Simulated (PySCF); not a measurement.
A run of PySCF 2.14.0:

run.py

```python
import json
import numpy as np
from pyscf.pbc import gto, scf, dft, df
from pyscf.pbc.tools import pyscf_ase
from ase.io import read

atoms = read('H2CO.cif')
cell = pyscf_ase.cell_from_ase(atoms)
cell.basis = 'pob-tzvp-rev2'
cell.exp_to_discard = 0
cell.precision = 1e-08
cell.max_memory = 2520  # MB
cell.verbose = 4
cell.build()

res = {}
kpts = cell.make_kpts([1, 1, 1])
mf = dft.KRKS(cell, kpts, xc='r2scan')
mf = mf.density_fit()
mf.with_df._cderi = 'cderi.h5'  # three-centre integrals saved by an earlier run on this cell, basis and mesh
mf.conv_tol = 1e-07
mf.max_cycle = 60

mf.kernel()
res.update(converged=bool(mf.converged), e_tot=mf.e_tot, nelec=cell.nelectron, nao=cell.nao, mesh=list(map(int, cell.mesh)), a=cell.lattice_vectors().tolist(), coords=cell.atom_coords().tolist(),
           mo_energy=[np.real(x).tolist() for x in mf.mo_energy], mo_occ=[np.real(x).tolist() for x in mf.mo_occ])
res.update(kpts=cell.get_scaled_kpts(kpts).tolist())
res['parts'] = {k: float(np.real(v)) for k, v in mf.scf_summary.items() if np.isscalar(v)}
json.dump(res, open('results.json', 'w'))
if not mf.converged:
    raise SystemExit('SCF not converged')

print('levels (eV)')
for i, kp in enumerate(res['kpts'][:40]):
    print('k %7.4f %7.4f %7.4f  ' % tuple(kp), ' '.join('%.3f' % (x * 27.211386) for x in res['mo_energy'][i][:13]))

# Mulliken populations
dm, s = np.asarray(mf.make_rdm1()), np.asarray(mf.get_ovlp())
sites = cell.aoslice_by_atom()[:, 2:]
tot = np.einsum('kij,kji->i', dm, s).real / len(kpts)
res['mulliken'] = [cell.atom_charge(i) - tot[a0:a1].sum() for i, (a0, a1) in enumerate(sites)]
print('Mulliken charges', np.round(res['mulliken'], 5))
res['meta_lowdin'] = mf.mulliken_meta()[1].tolist()
res['done'] = True
json.dump(res, open('results.json', 'w'))
```

Contents of H2CO.cif:

```cif
data_H2CO
_cell_length_a 11.00000000
_cell_length_b 11.00000000
_cell_length_c 11.00000000
_cell_angle_alpha 90.00000000
_cell_angle_beta 90.00000000
_cell_angle_gamma 90.00000000
_space_group_name_H-M_alt 'P1'
_space_group_name_Hall 'P 1'
_space_group_IT_number 1
loop_
_space_group_symop_operation_xyz
'x,y,z'
loop_
_atom_site_label
_atom_site_type_symbol
_atom_site_symmetry_multiplicity
_atom_site_Wyckoff_symbol
_atom_site_fract_x
_atom_site_fract_y
_atom_site_fract_z
_atom_site_occupancy
C1 C 1 a 0.4942363600 0.5263545500 0.5023000000 1
O1 O 1 a 0.5574000000 0.5760454500 0.5754454500 1
H1 H 1 a 0.4449636400 0.5774363600 0.4307363600 1
H2 H 1 a 0.4813727300 0.4263818200 0.5019181800 1
```

Potentials or basis: pob-tzvp-rev2 (all-electron).

Launch:

```bash
$ OMP_NUM_THREADS=2 python -u run.py > log
```

Hardware: 2 threads of Intel(R) Xeon(R) Processor @ 2.70GHz, with other jobs on the host.

Q: How long does it take, and how much memory?

A: Wall time 5.9 s on 2 threads of Intel(R) Xeon(R) Processor @ 2.70GHz, with other jobs on the host, peak memory 1.2 GiB. Counts: scf iterations 8, basis 48, k points 1.
